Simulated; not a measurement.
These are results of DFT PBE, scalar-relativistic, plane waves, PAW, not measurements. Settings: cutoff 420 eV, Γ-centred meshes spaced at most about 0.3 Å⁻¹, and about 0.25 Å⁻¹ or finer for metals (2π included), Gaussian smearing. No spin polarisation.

Temperature and zero-point effects are left out.

Question: Which of these relaxed structures of La5N2 is the lowest in energy?
A.

Space group R-3m:H (No. 166). a = 3.695 Å, b = 3.695 Å, c = 49.622 Å, α = 90.00°, β = 90.00°, γ = 120.00°
```
atom  site  symmetry       x       y       z
  La    6c        3m  0.3333  0.6667  0.2637
  La    6c        3m  0.0000  0.0000  0.2065
  La    3a       -3m  0.0000  0.0000  0.0000
   N    6c        3m  0.6667  0.3333  0.2335
```

B.

Space group I4/m (No. 87). a = 8.953 Å, b = 8.953 Å, c = 6.035 Å, α = 90.00°, β = 90.00°, γ = 90.00°
```tsv
atom	site	symmetry	x	y	z
La	8h	m..	0.1864	0.4331	0.0000
La	2a	4/m..	0.0000	0.0000	0.0000
N	4d	-4..	0.0000	0.5000	0.2500
```

C.

Space group I4/mmm (No. 139). a = 3.819 Å, b = 3.819 Å, c = 25.575 Å, α = 90.00°, β = 90.00°, γ = 90.00°
```json
{"atom": "La", "site": "4e", "symmetry": "4mm", "x": "0.0000", "y": "0.0000", "z": "0.2027"}
{"atom": "La", "site": "4e", "symmetry": "4mm", "x": "0.0000", "y": "0.0000", "z": "0.3948"}
{"atom": "La", "site": "2a", "symmetry": "4/mmm", "x": "0.0000", "y": "0.0000", "z": "0.0000"}
{"atom": "N", "site": "4e", "symmetry": "4mm", "x": "0.5000", "y": "0.5000", "z": "0.2004"}
```

Answer: C. The next of these, A, lies 11 meV/atom higher. Counting La atoms around N (those within 1.25 times the shortest such distance or 1.15 times the sum of covalent radii, 1.27 where that leaves under three): C has N 6; A has N 6; B has N 4. All come from invented guesses. The lowest form computed isn't among them: it has space group P-3m1 (No. 164), 27.4 Å³/atom and lies 14 meV/atom below the best shown.

The k mesh leaves some 4 meV/atom of noise in the energy of each metallic cell. In I4/mmm, R-3m, I4/m an odd number of electrons in the primitive cell allows no gap without spin; a larger cell or a magnetic state could open one. Cells relaxed within their symmetry can be saddle points. Some structure types and database cells were kept out of the candidates from the start, so a known form may be missing.
